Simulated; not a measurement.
## PbSeO4: ¹⁷O NMR of the central transition

Cell: an entry of the Crystallography Open Database (COD) whose atoms were relaxed with PBE, the cell held.

```cif
data_PbSeO4
_symmetry_space_group_name_H-M 'P2_1/c'
_symmetry_Int_Tables_number 14
_cell_length_a 6.9540
_cell_length_b 7.4070
_cell_length_c 8.7703
_cell_angle_alpha 90.000
_cell_angle_beta 127.406
_cell_angle_gamma 90.000
loop_
_atom_site_label
_atom_site_type_symbol
_atom_site_symmetry_multiplicity
_atom_site_Wyckoff_symbol
_atom_site_fract_x
_atom_site_fract_y
_atom_site_fract_z
Pb Pb 4 e 0.1834 0.1498 0.7814
Se Se 4 e 0.6848 0.1644 0.8039
O9 O 4 e 0.8113 0.0033 0.7602
O13 O 4 e 0.8685 0.3435 0.8823
O17 O 4 e 0.6564 0.1104 0.9752
O21 O 4 e 0.4007 0.2075 0.6162
```

One atom of each set is listed.

Level of theory: DFT, r2SCAN, plane waves and PAW, scalar-relativistic, 500 eV cutoff, Γ-centred 5×4×4 k-points, Fermi–Dirac smearing 0.02 eV.

¹⁷O has I = 5/2 and Q = -25.58 mb (Pyykkö 2018); at 16.4 T its Larmor frequency is ν₀ = 94.7 MHz. Only the quadrupole interaction is simulated: positions count from each site's isotropic chemical shift, and J coupling is left out, as are shift anisotropy and dipolar coupling, which fast spinning averages.

(1) Give C_Q, η, the quadrupolar product P_Q = |C_Q|(1 + η²/3)^½, the second-order isotropic shift and the breadth of the pattern (fast magic-angle spinning) for each O site.

## Answers

(1) 

| site | first shell | C_Q (MHz) | η | P_Q (MHz) | δ_QIS (ppm) | breadth (kHz) |
| --- | --- | --- | --- | --- | --- | --- |
| O9 | 1 Se at 1.66 Å; also 2 Pb at 2.65–2.71 Å | -11.2 | 0.12 | 11.2 | -84.3 | 17.7 |
| O13 | 1 Se at 1.67 Å; also 3 Pb at 2.59–3.16 Å | -10.9 | 0.18 | 10.9 | -79.8 | 17.0 |
| O17 | 1 Se at 1.68 Å; also 2 Pb at 2.57–2.65 Å | -10.7 | 0.12 | 10.7 | -76.4 | 16.1 |
| O21 | 1 Se at 1.66 Å; also 2 Pb at 2.58–2.69 Å | -11.1 | 0.14 | 11.1 | -83.0 | 17.5 |

δ_QIS = −(ν_Q²/30ν₀²)[I(I+1) − 3/4](1 + η²/3) × 10⁶ ppm with ν_Q = 3|C_Q|/[2I(2I−1)]; it falls as 1/B₀² in ppm, and the breadth as 1/B₀ in kHz.

The broadest static pattern spans 46 kHz. The table holds for spinning faster than that; slower spinning leaves sidebands.

At O9, O13, O17 and O21 V_zz points along its bond to Se (within 4°) in each case.

The largest force is 0.7 eV/Å, so the atoms aren't at the calculated equilibrium and relaxing them would move these values.

The run took 84 s of wall time (5.5 min of CPU time) and 3.3 GiB at its peak, on 4 threads of Arm Neoverse V2 (aarch64; 8 cores open to the job, memory cap 8.0 GiB, no GPU), a shared host with a load of 0.5 a core.
